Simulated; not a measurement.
**KScO₂ (NaFeO2-type structure)**

The computed numbers are results of PBEsol, scalar-relativistic (no spin polarisation) in a plane-wave PAW code at 420 eV, 12×12×12 k-mesh, Gaussian smearing of 0.05 eV. The datasets are the program's generated set soft_2.

```cif
data_structure
_symmetry_space_group_name_H-M 'P 1'
_symmetry_Int_Tables_number 1
_cell_length_a 6.3313
_cell_length_b 6.3313
_cell_length_c 6.3313
_cell_angle_alpha 29.269
_cell_angle_beta 29.269
_cell_angle_gamma 29.269
_cell_volume 53.68
loop_
_atom_site_label
_atom_site_type_symbol
_atom_site_fract_x
_atom_site_fract_y
_atom_site_fract_z
_atom_site_occupancy
K1 K 0.50000 0.50000 0.50000 1
Sc1 Sc 0.00000 0.00000 0.00000 1
O1 O 0.27377 0.27377 0.27377 1
O2 O 0.72623 0.72623 0.72623 1
```

The start was a prototype's sites filled with these elements, not a measured cell.

The cell above was scaled in volume, and shape and atoms were relaxed at each volume within its symmetry. Energies are counted from the cell above.

The cell is relaxed to zero pressure at this level.

| V (Å³/atom) | ΔE (meV/atom) | P (GPa) | gap on the mesh (eV) |
| --- | --- | --- | --- |
| 12.88 | 7.7 | 4.8 | 3.62 |
| 13.15 | 1.9 | 2.3 | 3.62 |
| 13.42 | 0.0 | 0.0 | 3.62 |
| 13.69 | 1.7 | -2.0 | 3.61 |
| 13.96 | 6.6 | -3.8 | 3.61 |

Question: What do the points give for the equilibrium volume, the bulk modulus and its pressure derivative (third-order Birch–Murnaghan)?

Answer: V0 = 13.42 Å³/atom, B0 = 106 GPa, B0′ = 4.6.

B0·V0 = 106.4 GPa × 13.42 Å³ = 8.91 eV/atom sets the scale: near the minimum ΔE ≈ ½ B0 V0 x², with x = V/V0 − 1, and a pressure of 1.1 GPa squeezes the volume by about 1 %. At the ends of the curve: x = −4.0 % predicts 7.2 meV/atom and the run gives 7.7; x = +4.0 % predicts 7.1 meV/atom and the run gives 6.6. The curve is steeper than the parabola on the compressed side and flatter on the expanded side: the bulk modulus rises with pressure.

Semilocal functionals underestimate band gaps, commonly by a third or more.

Wall-clock times with 4 atoms in the input, where recorded: PBEsol fixed-volume relaxation (4 runs), 18 to 20 s each; PBEsol single point, 22 s. They ran on 4 threads (processor not recorded). The times give a sense of scale, and aren't a controlled comparison. The program was a development build.
